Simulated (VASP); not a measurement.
# GaP in VASP: a series of runs

One slab, GaP, is run at these levels: PBE+D3(BJ); tasks: single point.

All numbers are computed with VASP 6.6.1; they aren't measurements. Logs are shortened: lines on timing, memory, paths and dates and some standing lists are left out, and cuts for length are marked.

## 1. The cell of the first run

The cell holds a slab with vacuum, 4 atoms: a = 3.881 Å, b = 3.881 Å, c = 18.291 Å, α = 90.00°, β = 90.00°, γ = 120.00°.

The cell was built by a generator and needn't be a form met in nature.

## 2. Single point, PBE+D3(BJ) (upper layer slid by (0/6, 0/6) of the cell)

Input file INCAR:

```
ALGO = Normal ; DIPOL = 0.5 0.5 0.380
EDIFF = 1E-6 ; ENCUT = 520
GGA = PE ; IDIPOL = 3
ISIF = 2 ; ISMEAR = 0
IVDW = 12 ; LASPH = T
LCHARG = F ; LDIPOL = T
LREAL = F ; LWAVE = F
NBANDS = 26 ; NELM = 80
PREC = Accurate ; SIGMA = 0.05
```

Input file KPOINTS:

```
k-points
0
Gamma
  9 9 1
```

Input file POSCAR:

```
GaP
1.0
    3.8810979809      0.0000000000      0.0000000000
   -1.9405489905      3.3611294461      0.0000000000
    0.0000000000      0.0000000000     18.2908084212
Ga P
2 2
Direct
    0.3333333333      0.6666666667      0.2676428563
    0.6666666667      0.3333333333      0.5139635277
    0.6666666667      0.3333333333      0.2460252109
    0.3333333333      0.6666666667      0.4923458823
```

Potentials or basis: VASP PAW PBE potentials, release 64 (Ga_d, P).

Command:

```
$ cat potpaw_PBE.64/Ga_d/POTCAR potpaw_PBE.64/P/POTCAR > POTCAR
$ mpirun -np 1 vasp_std > vasp.out
```

OUTCAR:

```text
EDIFF = 1E-6
   ENCUT = 520
   GGA = PE
   ISIF = 2
   ISMEAR = 0
   IVDW = 12
   LASPH = T
   LREAL = F
   NELM = 80
   PREC = Accurate
 IVDW          = 12

 ion  position               nearest neighbor table
   1  0.333  0.667  0.268-   3 2.28   3 2.28   3 2.28
   2  0.667  0.333  0.514-   4 2.28   4 2.28   4 2.28
   3  0.667  0.333  0.246-   1 2.28   1 2.28   1 2.28
   4  0.333  0.667  0.492-   2 2.28   2 2.28   2 2.28

  LATTYP: Found a hexagonal cell.
 ALAT       =     3.8810979809
 C/A-ratio  =     4.7127922333

  Lattice vectors:

 A1 = (   3.8810979809,   0.0000000000,   0.0000000000)
 A2 = (  -1.9405489905,   3.3611294461,   0.0000000000)
 A3 = (   0.0000000000,   0.0000000000,  18.2908084212)

Analysis of symmetry for initial positions (statically):
=====================================================================
 Subroutine PRICEL returns:
 Original cell was already a primitive cell.

 Routine SETGRP: Setting up the symmetry group for a
 hexagonal supercell.

 Subroutine GETGRP returns: Found  6 space group operations
 (whereof  6 operations were pure point group operations)
 out of a pool of 24 trial point group operations.

The static configuration has the point symmetry C_3v.

Analysis of symmetry for dynamics (positions and initial velocities):
=====================================================================
 Subroutine PRICEL returns:
 Original cell was already a primitive cell.

 Routine SETGRP: Setting up the symmetry group for a
 hexagonal supercell.

 Subroutine GETGRP returns: Found  6 space group operations
 (whereof  6 operations were pure point group operations)
 out of a pool of 24 trial point group operations.

The dynamic configuration has the point symmetry C_3v.

 Subroutine INISYM returns: Found  6 space group operations
 (whereof  6 operations are pure point group operations),
 and found     1 'primitive' translations

----------------------------------------------------------------------------------------

                                     Primitive cell

  volume of cell :     238.6013

  direct lattice vectors                    reciprocal lattice vectors
     3.881097981  0.000000000  0.000000000     0.257659045  0.148759519  0.000000000
    -1.940548990  3.361129446  0.000000000     0.000000000  0.297519038  0.000000000
     0.000000000  0.000000000 18.290808421     0.000000000  0.000000000  0.054672269

  length of vectors
     3.881097981  3.881097981 18.290808421     0.297519038  0.297519038  0.054672269

  position of ions in fractional coordinates (direct lattice)
     0.333333333  0.666666667  0.267642856
     0.666666667  0.333333333  0.513963528
     0.666666667  0.333333333  0.246025211
     0.333333333  0.666666667  0.492345882

  ion indices of the primitive-cell ions
   primitive index   ion index
                 1           1
                 2           2
                 3           3
                 4           4

----------------------------------------------------------------------------------------

 KPOINTS: k-points

Automatic generation of k-mesh.
 Grid dimensions read from file:
 generate k-points for:    9    9    1

 Generating k-lattice:

  Cartesian coordinates                     Fractional coordinates (reciprocal lattice)
     0.028628783  0.016528835  0.000000000     0.111111111  0.000000000  0.000000000
     0.000000000  0.033057671  0.000000000     0.000000000  0.111111111  0.000000000
     0.000000000  0.000000000  0.054672269     0.000000000  0.000000000  1.000000000

  Length of vectors
     0.033057671  0.033057671  0.054672269

  Shift w.r.t. Gamma in fractional coordinates (k-lattice)
     0.000000000  0.000000000  0.000000000

 Subroutine IBZKPT returns following result:
 ===========================================

 Found     12 irreducible k-points:

 Following reciprocal coordinates:
            Coordinates               Weight
  0.000000  0.000000  0.000000      1.000000
  0.111111 -0.000000  0.000000      6.000000
  0.222222 -0.000000  0.000000      6.000000
  0.333333  0.000000  0.000000      6.000000
  0.444444 -0.000000  0.000000      6.000000
  0.111111  0.111111  0.000000      6.000000
  0.222222  0.111111  0.000000     12.000000
  0.333333  0.111111  0.000000     12.000000
  0.444444  0.111111  0.000000      6.000000
  0.222222  0.222222  0.000000      6.000000
  0.333333  0.222222  0.000000     12.000000
  0.333333  0.333333  0.000000      2.000000
   k-points           NKPTS =     12   k-points in BZ     NKDIM =     12   number of bands    NBANDS=     26
   number of dos      NEDOS =    301   number of ions     NIONS =      4
   total plane-waves  NPLWV = 126000
   dimension x,y,z NGX =    30 NGY =   30 NGZ =  140
   dimension x,y,z NGXF=    60 NGYF=   60 NGZF=  280
   ions per type =               2   2
   NGX,Y,Z   is equivalent  to a cutoff of  12.85, 12.85, 12.72 a.u.
   NGXF,Y,Z  is equivalent  to a cutoff of  25.70, 25.70, 25.45 a.u.
 SYSTEM =  unknown system
   PREC   = accura    normal or accurate (medium, high low for compatibility)
   ISTART =      0    job   : 0-new  1-cont  2-samecut
   ICHARG =      2    charge: 1-file 2-atom 10-const
   ISPIN  =      1    spin polarized calculation?
   LNONCOLLINEAR =      F non collinear calculations
   LSORBIT =      F    spin-orbit coupling
   LASPH  =      T    aspherical Exc in radial PAW
   ENCUT  =  520.0 eV  38.22 Ry    6.18 a.u.   7.22  7.22 34.01*2*pi/ulx,y,z
   NELM   =     80;   NELMIN=  2; NELMDL= -5     # of ELM steps
   EDIFF  = 0.1E-05   stopping-criterion for ELM
   LREAL  =      F    real-space projection
   EDIFFG = 0.1E-04   stopping-criterion for IOM
   NSW    =      0    number of steps for IOM
   IBRION =     -1    ionic relax: 0-MD 1-quasi-New 2-CG
   NFREE  =      0    steps in history (QN), initial steepest desc. (CG)
   ISIF   =      2    stress and relaxation
   ISYM   =      2    0-nonsym 1-usesym 2-fastsym
   POTIM  = 0.5000    time-step for ionic-motion
   TEBEG  =    0.0;   TEEND  =   0.0 temperature during run
   PSTRESS=    0.0 pullay stress
   NELECT =      36.0000    total number of electrons
   NUPDOWN=      -1.0000    fix difference up-down
   EMIN   =  10.00;   EMAX   =-10.00  energy-range for DOS
   EFERMI =   0.00;   METHOD = LEGACY
[... 27 lines left out ...]

 Free energy of the ion-electron system (eV)
  ---------------------------------------------------
  ext. energy  EPLUGINS =         0.00000000
  ---------------------------------------------------
  free energy    TOTEN  =       -16.55093764 eV

  energy without entropy =      -16.55093764  energy(sigma->0) =      -16.55093764

 E-fermi :  -1.4163     XC(G=0):  -4.3132

 val. band max:       -1.6518938134   @ k =   0.3333   0.3333   0.0000
 cond. band min:      -0.7762291696   @ k =   0.0000   0.0000   0.0000
 fundamental gap:      0.8756646438
 Fermi energy:        -1.4162913053

 k-point     1 :       0.0000    0.0000    0.0000
  band No.  band energies     occupation
      1     -17.0939      2.00000
      2     -16.9599      2.00000
      3     -16.9599      2.00000
      4     -16.8995      2.00000
      5     -16.8995      2.00000
      6     -16.1436      2.00000
[... 18 lines left out ...]
     25       3.2116      0.00000
     26       3.2720      0.00000

 k-point     2 :       0.1111   -0.0000    0.0000
  band No.  band energies     occupation
      1     -17.0872      2.00000
      2     -16.9634      2.00000
      3     -16.9559      2.00000
      4     -16.9014      2.00000
      5     -16.8974      2.00000
      6     -16.1370      2.00000
[... 18 lines left out ...]
     25       3.2123      0.00000
     26       3.3236      0.00000

 k-point     3 :       0.2222   -0.0000    0.0000
  band No.  band energies     occupation
      1     -17.0729      2.00000
      2     -16.9706      2.00000
      3     -16.9476      2.00000
      4     -16.9063      2.00000
      5     -16.8903      2.00000
      6     -16.1230      2.00000
[... 18 lines left out ...]
     25       4.0036      0.00000
     26       4.0879      0.00000

 k-point     4 :       0.3333    0.0000    0.0000
  band No.  band energies     occupation
      1     -17.0625      2.00000
      2     -16.9748      2.00000
      3     -16.9415      2.00000
      4     -16.9114      2.00000
      5     -16.8786      2.00000
      6     -16.1129      2.00000
[... 18 lines left out ...]
     25       4.8541      0.00000
     26       5.4455      0.00000

 k-point     5 :       0.4444   -0.0000    0.0000
  band No.  band energies     occupation
      1     -17.0596      2.00000
      2     -16.9746      2.00000
      3     -16.9391      2.00000
      4     -16.9143      2.00000
      5     -16.8694      2.00000
      6     -16.1103      2.00000
[... 18 lines left out ...]
     25       5.5227      0.00000
     26       5.8413      0.00000

 k-point     6 :       0.1111    0.1111    0.0000
  band No.  band energies     occupation
      1     -17.0764      2.00000
      2     -16.9691      2.00000
      3     -16.9498      2.00000
      4     -16.9046      2.00000
      5     -16.8930      2.00000
      6     -16.1264      2.00000
[... 18 lines left out ...]
     25       3.2396      0.00000
     26       4.0563      0.00000

 k-point     7 :       0.2222    0.1111    0.0000
  band No.  band energies     occupation
      1     -17.0626      2.00000
      2     -16.9756      2.00000
      3     -16.9436      2.00000
      4     -16.9091      2.00000
      5     -16.8841      2.00000
      6     -16.1129      2.00000
[... 18 lines left out ...]
     25       4.0363      0.00000
     26       4.4992      0.00000

 k-point     8 :       0.3333    0.1111    0.0000
  band No.  band energies     occupation
      1     -17.0547      2.00000
      2     -16.9776      2.00000
      3     -16.9408      2.00000
      4     -16.9125      2.00000
      5     -16.8746      2.00000
      6     -16.1053      2.00000
[... 18 lines left out ...]
     25       5.0230      0.00000
     26       5.2432      0.00000

 k-point     9 :       0.4444    0.1111    0.0000
  band No.  band energies     occupation
      1     -17.0529      2.00000
      2     -16.9771      2.00000
      3     -16.9402      2.00000
      4     -16.9136      2.00000
      5     -16.8706      2.00000
      6     -16.1037      2.00000
[... 18 lines left out ...]
     25       5.0128      0.00000
     26       5.7206      0.00000

 k-point    10 :       0.2222    0.2222    0.0000
  band No.  band energies     occupation
      1     -17.0491      2.00000
      2     -16.9811      2.00000
      3     -16.9420      2.00000
      4     -16.9109      2.00000
      5     -16.8784      2.00000
      6     -16.0997      2.00000
[... 18 lines left out ...]
     25       3.9991      0.00000
     26       4.4800      0.00000

 k-point    11 :       0.3333    0.2222    0.0000
  band No.  band energies     occupation
      1     -17.0398      2.00000
      2     -16.9837      2.00000
      3     -16.9424      2.00000
      4     -16.9114      2.00000
      5     -16.8759      2.00000
      6     -16.0907      2.00000
[... 18 lines left out ...]
     25       4.8586      0.00000
     26       5.1882      0.00000

 k-point    12 :       0.3333    0.3333    0.0000
  band No.  band energies     occupation
      1     -17.0306      2.00000
      2     -16.9883      2.00000
      3     -16.9434      2.00000
      4     -16.9103      2.00000
      5     -16.8781      2.00000
      6     -16.0817      2.00000
[... 18 lines left out ...]
     25       5.3646      0.00000
     26       5.4193      0.00000

------------------------ aborting loop because EDIFF is reached ----------------------------------------

 vacuum level on the upper side and lower side of the slab       (xc-potential included)        -0.862         0.842

 Edisp (eV)   -0.65809

 E8    (eV) :    -0.2852

  FORCE on cell =-STRESS in cart. coord.  units (eV):
  Direction    XX          YY          ZZ          XY          YZ          ZX
  --------------------------------------------------------------------------------------
  -------------------------------------------------------------------------------------
  Total      -0.11077    -0.11077    -0.59577     0.00000     0.00000    -0.00000
  in kB      -0.74380    -0.74380    -4.00049     0.00000     0.00000    -0.00000
  external pressure =       -1.83 kB  Pullay stress =        0.00 kB

 VOLUME and BASIS-vectors are now :
 -----------------------------------------------------------------------------
  energy-cutoff  :      520.00
  volume of cell :      238.60
      direct lattice vectors                 reciprocal lattice vectors
     3.881097981  0.000000000  0.000000000     0.257659045  0.148759519  0.000000000
    -1.940548990  3.361129446  0.000000000     0.000000000  0.297519038  0.000000000
     0.000000000  0.000000000 18.290808421     0.000000000  0.000000000  0.054672269

 POSITION                                       TOTAL-FORCE (eV/Angst)
 -----------------------------------------------------------------------------------
     -0.00000      2.24075      4.89540         0.000000     -0.000000      0.109093
      1.94055      1.12038      9.40081        -0.000000      0.000000     -0.059453
      1.94055      1.12038      4.50000         0.000000      0.000000      0.023970
     -0.00000      2.24075      9.00540        -0.000000      0.000000     -0.073611
 -----------------------------------------------------------------------------------
    total drift:                               -0.000000     -0.000000     -0.000670

  FREE ENERGIE OF THE ION-ELECTRON SYSTEM (eV)
  ---------------------------------------------------
  free  energy   TOTEN  =       -17.2090262463 eV

  energy  without entropy=      -17.2090262463  energy(sigma->0) =      -17.20902625

 vacuum level on the upper side and lower side of the slab         2.359         4.115
```

Run time: 3.2 min. Hardware: 1 thread of Intel Xeon Platinum 8375C at 2.90GHz (Ice Lake), shared host; peak memory 0.36 GiB.

What came out:

```
Free energy                : -17.2090 eV
Largest force              : 0.109 eV/Å
Band gap on the k mesh     : 0.88 eV, indirect (least direct gap 1.26 eV)
Dispersion energy per atom : -0.165 eV
```

Forces on the atoms (eV/Å):
```
Ga   0.000  0.000  0.109
Ga   0.000  0.000 -0.059
P    0.000  0.000  0.024
P    0.000  0.000 -0.074
```

## 3. Single point, PBE+D3(BJ) (upper layer slid by (4/6, 2/6) of the cell)

Input file INCAR:

```
SYSTEM = GaP
ALGO = Fast ; DIPOL = 0.5 0.5 0.380
EDIFF = 1E-6 ; ENCUT = 520
GGA = PE ; IDIPOL = 3
ISIF = 2 ; ISMEAR = 0
IVDW = 12 ; LASPH = .TRUE.
LCHARG = .FALSE. ; LDIPOL = .TRUE.
LREAL = .FALSE. ; LWAVE = .FALSE.
NBANDS = 26 ; NELM = 60
PREC = Accurate ; SIGMA = 0.05
```

Input file KPOINTS:

```
k-points
0
G
  9 9 1
  0 0 0
```

Input file POSCAR:

```
GaP
1.0
    3.8810979809      0.0000000000      0.0000000000
   -1.9405489905      3.3611294461      0.0000000000
    0.0000000000      0.0000000000     18.2908084212
Ga P
2 2
Direct
    0.3333333333      0.6666666667      0.2676428563
    1.3333333333      0.6666666667      0.5139635277
    0.6666666667      0.3333333333      0.2460252109
    1.0000000000      1.0000000000      0.4923458823
```

Potentials or basis: VASP PAW PBE potentials, release 64 (Ga_d, P).

Command:

```
$ cat potpaw_PBE.64/Ga_d/POTCAR potpaw_PBE.64/P/POTCAR > POTCAR
$ mpirun -np 1 vasp_std > vasp.out
```

Run time: 4.2 min. Hardware: 1 thread of Intel Xeon Platinum 8375C at 2.90GHz (Ice Lake), shared host; peak memory 0.37 GiB.

It converged, with:

```
Free energy                : -17.1940 eV
Largest force              : 0.080 eV/Å
Band gap on the k mesh     : 1.02 eV, indirect (least direct gap 1.29 eV)
Dispersion energy per atom : -0.165 eV
```

Forces on the atoms (eV/Å):
```
Ga   0.000  0.000  0.077
Ga   0.000  0.000 -0.028
P    0.000  0.000  0.031
P    0.000  0.000 -0.080
```

Levels at points of the mesh, in eV from the valence-band top:
```tsv
k point	band 15	band 16	band 17	band 18	band 19	band 20	band 21	band 22
(0.00, 0.00, 0.00)	-1.17	-1.17	-0.41	-0.41	1.02	1.79	3.07	4.15
```

## 4. Single point, PBE+D3(BJ) (upper layer slid by (2/6, 4/6) of the cell)

Input file INCAR:

```
ALGO = Normal ; DIPOL = 0.5 0.5 0.380
EDIFF = 1E-6 ; ENCUT = 520
GGA = PE ; IDIPOL = 3
ISIF = 2 ; ISMEAR = 0
IVDW = 12 ; LASPH = True
LCHARG = True ; LDIPOL = True
LELF = True ; LREAL = False
LVACPOTAV = True ; LVHAR = True
LWAVE = False ; NBANDS = 26
NELM = 100 ; PREC = Accurate
SIGMA = 0.05
```

Input file KPOINTS:

```
k-points
0
Gamma
  9 9 1
```

Input file POSCAR:

```
GaP
1.0
    3.8810979809      0.0000000000      0.0000000000
   -1.9405489905      3.3611294461      0.0000000000
    0.0000000000      0.0000000000     18.2908084212
Ga P
2 2
Direct
    0.3333333333      0.6666666667      0.2676428563
    1.0000000000      1.0000000000      0.5139635277
    0.6666666667      0.3333333333      0.2460252109
    0.6666666667      1.3333333333      0.4923458823
```

Command:

```
$ cat potpaw_PBE.64/Ga_d/POTCAR potpaw_PBE.64/P/POTCAR > POTCAR
$ mpirun -np 1 vasp_std > vasp.out
```

Wall time 4.3 min (1 thread of Intel Xeon Platinum 8375C at 2.90GHz (Ice Lake), shared host); peak memory 0.36 GiB.

It converged, with:

```
Free energy                            : -17.1701 eV
Largest force                          : 0.050 eV/Å
Band gap on the k mesh                 : 0.96 eV, indirect (least direct gap 1.37 eV)
Dispersion energy per atom             : -0.165 eV
Ionisation potential of the upper face : 4.17 eV
```

Forces on the atoms (eV/Å):
```
Ga   0.000  0.000  0.050
Ga   0.000  0.000  0.000
P    0.000  0.000 -0.001
P    0.000  0.000 -0.049
```

Levels at points of the mesh, in eV from the valence-band top:
| k point | band 15 | band 16 | band 17 | band 18 | band 19 | band 20 | band 21 | band 22 |
| --- | --- | --- | --- | --- | --- | --- | --- | --- |
| (0.00, 0.00, 0.00) | -1.23 | -1.23 | -0.49 | -0.49 | 0.96 | 1.72 | 3.01 | 4.08 |

## 5. Single point, PBE+D3(BJ) (upper layer slid by (1/6, 4/6) of the cell)

Input file INCAR:

```
SYSTEM = GaP
ALGO     = Fast           ! electronic algorithm
DIPOL    = 0.5 0.5 0.380
EDIFF    = 1E-7           ! SCF threshold, eV
ENCUT    = 520            ! plane-wave cutoff, eV
GGA      = PE             ! functional
IDIPOL   = 3            
ISIF     = 2              ! what is computed and relaxed
ISMEAR   = 0              ! smearing method
IVDW     = 12             ! dispersion correction
LASPH    = .True.         ! aspherical terms in the spheres
LCHARG   = .False.        ! write CHGCAR
LDIPOL   = .True.       
LREAL    = .False.        ! projectors in reciprocal space
LWAVE    = .False.        ! write WAVECAR
NBANDS   = 26             ! bands
NELM     = 100            ! most SCF steps
PREC     = Accurate       ! precision mode
SIGMA    = 0.05           ! smearing width, eV
```

Input file KPOINTS:

```
k-points
0
Gamma
  9 9 1
  0 0 0
```

Input file POSCAR:

```
GaP
1.0
    3.8810979809      0.0000000000      0.0000000000
   -1.9405489905      3.3611294461      0.0000000000
    0.0000000000      0.0000000000     18.2908084212
Ga P
2 2
Direct
    0.3333333333      0.6666666667      0.2676428563
    0.8333333333      1.0000000000      0.5139635277
    0.6666666667      0.3333333333      0.2460252109
    0.5000000000      1.3333333333      0.4923458823
```

Command:

```
$ cat potpaw_PBE.64/Ga_d/POTCAR potpaw_PBE.64/P/POTCAR > POTCAR
$ mpirun -np 1 vasp_std > vasp.out
```

Run time: 17 min. Hardware: 1 thread of Intel Xeon Platinum 8375C at 2.90GHz (Ice Lake), shared host; peak memory 0.46 GiB.

The run converged. Its results:

```yaml
Free_energy: -17.1772 eV
Largest_force: 0.063 eV/Å
Band_gap_on_the_k_mesh: 0.96 eV, indirect (least direct gap 1.35 eV)
Dispersion_energy_per_atom: -0.165 eV
```

Forces on the atoms (eV/Å):
```
Ga  -0.004 -0.004  0.060
Ga   0.009  0.003 -0.010
P    0.024  0.001  0.005
P   -0.029  0.000 -0.055
```

Levels at points of the mesh, in eV from the valence-band top:
| k point | band 16 | band 17 | band 18 | band 19 | band 20 | band 21 |
| --- | --- | --- | --- | --- | --- | --- |
| (0.00, 0.00, 0.00) | -1.23 | -0.47 | -0.47 | 0.96 | 1.74 | 3.00 |

## 6. The runs side by side

```tsv
cell	gap on the mesh (eV)	largest force (eV/Å)
upper layer slid by (0/6, 0/6) of the cell	0.88	0.11
upper layer slid by (4/6, 2/6) of the cell	1.02	0.08
upper layer slid by (2/6, 4/6) of the cell	0.96	0.05
upper layer slid by (1/6, 4/6) of the cell	0.96	0.06
```

Alike in all rows: task single point; level PBE+D3(BJ); potentials or basis VASP PAW PBE potentials, release 64 (Ga_d, P); no spin polarisation; k mesh 9 × 9 × 1; cutoff (eV) 520; smearing gaussian 0.05 eV.

Total energies depend on the potentials used, so only differences within one code and one set of settings carry meaning.
